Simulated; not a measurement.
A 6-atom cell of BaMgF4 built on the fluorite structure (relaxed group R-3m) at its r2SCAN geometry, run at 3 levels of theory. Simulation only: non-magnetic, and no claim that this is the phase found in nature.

The PBE+SOC input:
```yaml
crystal:
  lattice:
    - [2.0445330258, 1.1804116912, 6.1278039391]
    - [-2.0445330258, 1.1804116912, 6.1278039391]
    - [0.0, -2.3608233871, 6.1278039382]
  atoms:
    - { symbol: Mg, position: [0.0, 0.0, 0.0] }
    - { symbol: F, position: [0.1068140228, 0.1068140228, 0.1068140228] }
    - { symbol: F, position: [0.3587645138, 0.3587645138, 0.3587645138] }
    - { symbol: Ba, position: [0.5, 0.5, 0.5] }
    - { symbol: F, position: [0.6412354862, 0.6412354862, 0.6412354862] }
    - { symbol: F, position: [0.8931859772, 0.8931859772, 0.8931859772] }
kpoints:
  mp_grid: { grid: [8, 8, 8] }
  band_path:
    path:
      - [0.0, 0.0, 0.0]
      - [0.5, 0.5, 0.5]
      - [0.8085952514, 0.1914047486, 0.5]
      - [0.5, -0.1914047486, 0.1914047486]
      - [0.5, 0.0, 0.0]
      - [0.3457023743, -0.3457023743, 0.0]
      - [0.6542976257, 0.0, 0.3457023743]
      - [0.5, 0.0, 0.5]
      - [-0.010417, 0.34375, -0.364583]
    npoints: 1
hamiltonian:
  xc: pbe
scf:
  occupations: { method: fixed }
  n_extra_bands: 10
magnetization:
  noncollinear: true
  spin_orbit: true
output:
  forces: true
  stress: true
  eigenvalues: true
```

Main results, then, where recorded, the levels near the gap in eV from the Fermi energy (columns number the bands from 0), one row a point of the path (Γ, T, H₂, H₀, L, S₀, S₂, F, (-0.010, 0.344, -0.365)):
```
Crystal: 6 atoms, lattice volume = 88.733 Å³
Symmetry: 12 space group operations + 12 with time reversal
Magnetic group: BNS 166.98 (UNI 1328)
```
```
Basis set: ecut = 420 eV, 1707 PW (Γ), FFT grids on a1−a3, a2−a3, a3
k-points: 65 of 512
SCF converged after 10 iterations
Free energy (F): -11121.413113 eV
Fermi energy:    4.527896 eV
--- Forces (eV/Å), atoms counted from 1 ---
  atom   1  Mg      0.00000      0.00000      0.00000
  atom   2  F       0.00000      0.00000      0.13067
  atom   3  F       0.00000      0.00000      0.04246
  atom   4  Ba      0.00000      0.00000      0.00000
  atom   5  F       0.00000      0.00000    -0.04246
  atom   6  F       0.00000      0.00000    -0.13067
--- Stress (GPa, compression-positive) ---
        2.470367       0.000000       0.000000
        0.000000       2.470367       0.000000
        0.000000       0.000000       2.613071
  P = ⅓ Tr σ = 2.5179 GPa (25.179 kbar)
```
```tsv
band_40	band_41	band_42	band_43	band_44	band_45	band_46	band_47	band_48	band_49	band_50	band_51	band_52	band_53
-1.155	-1.155	-0.602	-0.602	-0.444	-0.444	-0.407	-0.407	5.462	5.462	7.884	7.884	7.941	7.941
-1.250	-1.250	-0.642	-0.642	-0.483	-0.483	-0.444	-0.444	6.639	6.639	6.977	6.977	7.839	7.839
-1.270	-1.270	-0.581	-0.581	-0.178	-0.178	-0.001	-0.001	6.924	6.924	7.316	7.316	8.983	8.983
-1.270	-1.270	-0.581	-0.581	-0.178	-0.178	-0.001	-0.001	6.924	6.924	7.316	7.316	8.983	8.983
-1.515	-1.515	-0.376	-0.376	-0.259	-0.259	-0.126	-0.126	6.340	6.340	8.411	8.411	9.151	9.151
-1.309	-1.309	-0.553	-0.553	-0.193	-0.193	0.001	0.001	6.989	6.989	7.244	7.244	9.040	9.040
-1.309	-1.309	-0.553	-0.553	-0.193	-0.193	0.001	0.001	6.989	6.989	7.244	7.244	9.040	9.040
-1.069	-1.069	-0.824	-0.824	-0.120	-0.120	-0.021	-0.021	6.233	6.233	8.311	8.311	9.115	9.115
-1.296	-1.296	-0.572	-0.572	-0.182	-0.182	0.002	0.002	6.919	6.919	7.321	7.321	8.990	8.990
```

PBE+SOC gives an indirect gap of 5.46 eV, from k = (-0.010, 0.344, -0.365) to Γ; the least direct gap is 5.87 eV at Γ.

Problem. In the first input these blocks are replaced (the band path and keys that only write files left aside):
```yaml
kpoints:
  mp_grid: { grid: [4, 4, 4] }
hamiltonian:
  xc: hse06
scf:
  occupations: { method: fixed }
  n_extra_bands: 5
```
(magnetization left out)
What comes out?

Solution.
```
Basis set: ecut = 420 eV, 1707 PW (Γ), FFT grids on a1−a2, a2, −a2+a3
k-points: 13 of 64
Exchange kernel: α = 0.2500, screened, ω = 0.2079 Å⁻¹, Wigner–Seitz truncation, v(0) = 1037.5445 eV·Å³, q-mesh 4×4×4
hybrid outer 1: dexx = +1.501e-2 eV, tail = 6.34e-5 eV
hybrid outer 2: dexx = +4.842e-7 eV, tail = 2.16e-8 eV, Δε = 3.53e-3 eV, ΔF = 2.41e-3 eV/Å
hybrid SCF converged: 2 outer / 12 inner (+2 warm-up)
Free energy (F): -11121.144878 eV
Fermi energy:    2.974475 eV
--- Forces (eV/Å), atoms counted from 1 ---
  atom   1  Mg      0.00000      0.00000      0.00000
  atom   2  F       0.00000      0.00000      0.00833
  atom   3  F       0.00000      0.00000      0.07558
  atom   4  Ba      0.00000      0.00000      0.00000
  atom   5  F       0.00000      0.00000    -0.07558
  atom   6  F       0.00000      0.00000    -0.00833
--- Stress (GPa, compression-positive) ---
        0.723817       0.000000       0.000000
        0.000000       0.723817       0.000000
        0.000000       0.000000      -0.025756
  P = ⅓ Tr σ = 0.4740 GPa (4.740 kbar)
```
```tsv
band_20	band_21	band_22	band_23	band_24	band_25	band_26
-1.210	-0.595	-0.415	-0.415	7.469	9.973	9.973
-1.284	-0.641	-0.449	-0.449	8.597	9.093	9.921
-1.307	-0.589	-0.165	0.032	8.895	9.306	11.185
-1.307	-0.589	-0.165	0.032	8.895	9.306	11.185
-1.580	-0.364	-0.246	-0.106	8.270	10.514	11.304
-1.349	-0.560	-0.181	0.034	8.965	9.230	11.245
-1.349	-0.560	-0.181	0.034	8.965	9.230	11.245
-1.089	-0.844	-0.099	0.000	8.165	10.451	11.230
-1.334	-0.580	-0.169	0.035	8.891	9.312	11.191
```
With HSE06 the valence top lies at k = (-0.010, 0.344, -0.365) and the conduction bottom at Γ, 7.43 eV higher; the smallest vertical gap, at Γ, is 7.88 eV. The mean pressure at these positions is +0.5 GPa, compression counted positive. (The program warns that its thresholds are loose for a hybrid's stress.)

PBE0. Against the first input these blocks differ (the band path and keys that only write files left aside):
```yaml
kpoints:
  mp_grid: { grid: [4, 4, 4] }
hamiltonian:
  xc: pbe0
scf:
  occupations: { method: fixed }
  n_extra_bands: 5
```
(magnetization left out)

```
Basis set: ecut = 420 eV, 1707 PW (Γ), FFT grids on a1−a3, a2−a3, a3
k-points: 13 of 64
hybrid outer 1: dexx = +1.948e-2 eV, tail = 8.60e-5 eV
hybrid outer 2: dexx = +1.062e-6 eV, tail = 3.66e-8 eV, Δε = 4.40e-3 eV, ΔF = 2.02e-3 eV/Å
hybrid SCF converged: 2 outer / 12 inner (+2 warm-up)
Free energy (F): -11120.720097 eV
Fermi energy:    2.559552 eV
--- Forces (eV/Å), atoms counted from 1 ---
  atom   1  Mg      0.00000      0.00000      0.00000
  atom   2  F       0.00000      0.00000      0.01345
  atom   3  F       0.00000      0.00000      0.07251
  atom   4  Ba      0.00000      0.00000      0.00000
  atom   5  F       0.00000      0.00000    -0.07251
  atom   6  F       0.00000      0.00000    -0.01345
--- Stress (GPa, compression-positive) ---
        0.625739       0.000000       0.000000
        0.000000       0.625739       0.000000
        0.000000       0.000000      -0.054538
  P = ⅓ Tr σ = 0.3990 GPa (3.990 kbar)
```
```tsv
band_20	band_21	band_22	band_23	band_24	band_25	band_26
-1.218	-0.594	-0.416	-0.416	8.234	10.767	10.767
-1.293	-0.643	-0.451	-0.451	9.373	9.870	10.714
-1.310	-0.594	-0.165	0.031	9.685	10.096	11.977
-1.310	-0.594	-0.165	0.031	9.685	10.096	11.977
-1.590	-0.364	-0.249	-0.108	9.059	11.301	12.094
-1.354	-0.564	-0.181	0.033	9.754	10.020	12.038
-1.354	-0.564	-0.181	0.033	9.754	10.020	12.038
-1.092	-0.850	-0.101	0.000	8.953	11.240	12.016
-1.339	-0.585	-0.169	0.034	9.680	10.102	11.983
```

With PBE0 the valence top lies at k = (-0.010, 0.344, -0.365) and the conduction bottom at Γ, 8.20 eV higher; the smallest vertical gap, at Γ, is 8.65 eV. With the atoms held, the mean pressure is +0.4 GPa (compression positive). The stress of a hybrid is loosely converged here.

The hybrids run on coarser meshes, which limits their stresses and small splittings of levels.

Totals of different functionals, or with and without spin-orbit coupling, can't be compared.

Only the levels marked +SOC include spin-orbit coupling.

The meshes of the hybrids are coarse, so their gaps aren't converged to the digits shown.

Timing: 6 timed runs behind this (inputs of 6 atoms) needed 6.8 to 83 s of wall time each (median 37 s), on 4 threads of Intel Xeon Platinum 8259CL (Skylake/Cascade Lake). Of these: PBE band structure, 6.8 s; r2SCAN relaxation, 23 s; PBE relaxation, 48 s; PBE0 single point, 75 s; HSE06 single point, 83 s. Launch command: `dft run input.yaml --threads 4 --pin off --max-ram 6451MiB --backend cpu --events-out ev --progress --plain --runs-dir out`. Each time covers all that its run computed. The hosts were shared, and the program was a development build.
